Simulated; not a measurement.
All numbers below come from an electronic-structure code, DFT PBE, scalar-relativistic, plane waves, PAW. Settings: cutoff 420 eV, Γ-centred meshes spaced at most about 0.3 Å⁻¹, and about 0.25 Å⁻¹ or finer for metals (2π included), Gaussian smearing. No spin polarisation.

These are static total energies at zero pressure.

Compare these two cells of In4Ru, each relaxed at this level.

A.

```cif
data_structure
_symmetry_space_group_name_H-M 'P4/mmm'
_symmetry_Int_Tables_number 123
_cell_length_a 7.3623
_cell_length_b 7.3623
_cell_length_c 3.1750
_cell_angle_alpha 90.000
_cell_angle_beta 90.000
_cell_angle_gamma 90.000
_cell_volume 172.10
loop_
_atom_site_label
_atom_site_type_symbol
_atom_site_symmetry_multiplicity
_atom_site_Wyckoff_symbol
_atom_site_fract_x
_atom_site_fract_y
_atom_site_fract_z
_atom_site_occupancy
In1 In 4 o 0.19410 0.50000 0.50000 1
Ru1 Ru 1 c 0.50000 0.50000 0.00000 1
```

B.

```cif
data_structure
_symmetry_space_group_name_H-M 'P4/mmm'
_symmetry_Int_Tables_number 123
_cell_length_a 4.5562
_cell_length_b 4.5562
_cell_length_c 6.0685
_cell_angle_alpha 90.000
_cell_angle_beta 90.000
_cell_angle_gamma 90.000
_cell_volume 125.98
loop_
_atom_site_label
_atom_site_type_symbol
_atom_site_symmetry_multiplicity
_atom_site_Wyckoff_symbol
_atom_site_fract_x
_atom_site_fract_y
_atom_site_fract_z
_atom_site_occupancy
In1 In 4 i 0.00000 0.50000 0.74397 1
Ru1 Ru 1 a 0.00000 0.00000 0.00000 1
```

Question: Which would you expect to be lower, and how large is the difference?

Answer: B is lower, by 71 meV/atom. A has space group P4/mmm (No. 123), 34.4 Å³/atom and no gap on its mesh; B has space group P4/mmm (No. 123), 25.2 Å³/atom and no gap. Counting all near atoms (those within 1.25 times the shortest distance at each site; a plus sign parts nearer from farther groups), A has In 3+4, Ru 8+2 and B has In 8, Ru 8. The denser one is the lower, and pressure would at first widen the difference. Even the lower one lies +0.06 eV/atom against the reference forms of the elements (uncorrected), so neither is stable at this level. In A, around In lie 2 Ru at 2.76 Å, 1 In at 2.86 Å and 4 In at 3.17–3.18 Å; Ru is surrounded by 8 In at 2.76 Å and 2 Ru at 3.17 Å. In B, In is surrounded by 2 Ru at 2.76 Å and 6 In at 2.96–3.22 Å; around Ru lie 8 In at 2.76 Å. Both come from invented guesses. The lowest form computed isn't among them: it has space group Im-3m (No. 229), 24.7 Å³/atom and lies 78 meV/atom below the best shown.

Cells relaxed within their symmetry can be saddle points. Some candidate types were left out of the draw beforehand, so a known form may be missing.
